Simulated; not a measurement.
A decomposition energy, worked out: PdPtC4N4

The calculation used an electronic-structure code, DFT PBE, scalar-relativistic, plane waves, PAW. All cells share a 420 eV cutoff and Γ-centred k meshes spaced at most about 0.3 Å⁻¹ (about 0.25 or finer for metals, 2π included). No spin polarisation.

Formation energies are uncorrected and refer to the elements' standard structures at the same level (N₂ as a molecule).

All energies are static (0 K, no zero-point motion). Spin–orbit coupling, which can matter for Pt, is left out. The reference form of C is held partly by dispersion forces, which this level lacks.

A trial structure of PdPtC4N4 (reached from: a relaxed cell, shaken at random and relaxed again; relaxed: space group P222 (No. 16), a = 5.267 Å, b = 5.400 Å, c = 6.511 Å) has a formation energy of 0.566 eV/atom. At its composition the lowest mixture among the elements and 6 reference phases computed alike (others may be missing) consists of these:

| phase | source | ΔE_f (eV/atom) |
| --- | --- | --- |
| C (solid) | element | 0.000 |
| N2 (gas) | element | 0.000 |
| PdPt (R-3m) | Materials Project | -0.034 |

Problem. Write the balanced decomposition and find its energy per atom, per formula unit and per mole of formula units.

Solution. Balancing Pd, Pt, C and N gives PdPtC4N4 → 4 C + 2 N2 + PdPt. The left side holds 10 atoms, and the products take 4/10 (C), 4/10 (N2) and 2/10 (PdPt) of them. The mixture therefore lies at 4/10 × (0.000) + 4/10 × (0.000) + 2/10 × (-0.034) = -0.007 eV/atom. The reaction energy is -0.007 − (0.566) = -0.573 eV/atom. Times 10 atoms that is -5.730 eV per PdPtC4N4, and times 96.485 it is -553 kJ per mole of PdPtC4N4. Decomposition is downhill, so the trial structure is unstable against this mixture. Entropy of the gas would favour the products further at finite temperature.
